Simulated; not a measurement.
Level of theory: DFT PBE, scalar-relativistic, plane waves, PAW. Plane waves to 420 eV, a 6×6×2 mesh through Γ for the 16-atom cell and 0.02 eV Gaussian smearing; no spin polarisation.

Energies over the elements count from the elements' standard structures at the same level (O₂ as a molecule), with no fitted energy shifts.

Task: Suggest a trial structure for an orthorhombic wide-gap insulator made of Hf, O and Sr, with a gap near 4.5 eV, a formation energy near −3.29 eV/atom and about 16 Å³ per atom, in a cell of 16 atoms.

Result: SrHf2O5, space group Cmcm (No. 63). Around Sr lie 4 O at 2.34–2.44 Å, 2 O at 2.58 Å and 6 Hf at 3.51–3.63 Å; Hf has 5 O at 1.98–2.19 Å, 1 O at 2.40 Å, 1 Hf at 3.22 Å, 3 Sr at 3.51–3.63 Å and 2 Hf at 3.62 Å; O on a site of symmetry m has 2 Hf at 1.98–2.09 Å, 1 Sr at 2.34 Å and 1 O at 2.50 Å; O on a second site of symmetry m is surrounded by 2 Hf at 2.10 Å, 1 Hf at 2.40 Å and 1 Sr at 2.58 Å; 1 more site not described.

```
CELL_PARAMETERS angstrom
1.98495 -5.53908 0.00000
1.98495 5.53908 0.00000
0.00000 0.00000 11.36060
ATOMIC_POSITIONS crystal
Sr 0.19128 0.80872 0.25000
Sr 0.80872 0.19128 0.75000
Hf 0.87013 0.12987 0.06393
Hf 0.87013 0.12987 0.43607
Hf 0.12987 0.87013 0.93607
Hf 0.12987 0.87013 0.56393
O 0.04510 0.95490 0.10072
O 0.04510 0.95490 0.39928
O 0.30959 0.69041 0.44601
O 0.30959 0.69041 0.05399
O 0.95490 0.04510 0.89928
O 0.95490 0.04510 0.60072
O 0.69041 0.30959 0.94601
O 0.69041 0.30959 0.55399
O 0.18128 0.81872 0.75000
O 0.81872 0.18128 0.25000
```

The volume per atom is 15.61 Å³, the density is 6.97 g/cm³ and the formation energy is −3.293 eV/atom. The gap on the 6×6×2 mesh of the 16-atom cell is 4.52 eV.

It was reached by relaxing an invented guess, and it needn't be the stable form of this composition. Other answers may fit too; this one was computed.

Spin–orbit coupling, which can matter for Hf, is left out. Kohn–Sham gaps at this level usually fall short of measured ones. A later test with randomly moved atoms came back to the same energy, though modes that don't fit the test's cell weren't probed.

Timing: of two of the runs behind this (PBE cell relaxation; inputs of 16 atoms), the shorter took 31 s of wall time and the longer 1.8 min, on one thread of AMD EPYC 9R45 (Zen 5). Launch command: `dft run input.yaml --threads 1 --pin off --max-ram 2560MiB --backend cpu --events-out ev --progress --plain --runs-dir out`. The hosts were shared with other jobs. The program was a development build.
